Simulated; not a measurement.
**Two states of NiF₂**

```
CELL_PARAMETERS angstrom
4.62531 0.00000 0.00000
0.00000 4.62531 0.00000
0.00000 0.00000 3.04045
ATOMIC_POSITIONS crystal
Ni 0.00000 0.00000 0.00000
Ni 0.50000 0.50000 0.50000
F 0.30400 0.30400 0.00000
F 0.69600 0.69600 0.00000
F 0.80400 0.19600 0.50000
F 0.19600 0.80400 0.50000
```

Level: PBEsol, with U_eff = 4.51 eV on Ni d (all-electron-ortho-atomic projectors); 420 eV; 4×4×6 Γ-centred mesh; fermi-dirac occupations (width 0.0949 eV); the program, fixed geometry.

State A: Ni1 up, Ni2 up (collinear spin). State B: Ni1 up, Ni2 down (collinear spin).

Compare the two self-consistent states.

State B is lower by 10.3 meV an atom at zero smearing.

| state | free energy (meV/atom) | largest moment in a small sphere (μB) | net moment (μB/cell) | gap on mesh (eV) | pressure (GPa) | largest force (eV/Å) |
| --- | --- | --- | --- | --- | --- | --- |
| A | 10.3 | 1.73 | 4.00 | 3.43 | 3.9 | 0.08 |
| B | 0.0 | 1.71 | 0.00 | 3.99 | 3.4 | 0.11 |

Origin: a known structure type with other elements, at an estimated volume, so it need not be a known compound. Caveats: gaps of Fe, Co and Ni magnets come out low on these datasets.

Timing: of two timed runs behind this (inputs of 6 atoms), the shorter took 36 s of wall time and the longer 43 s, on one thread (processor not recorded). The program was a development build.
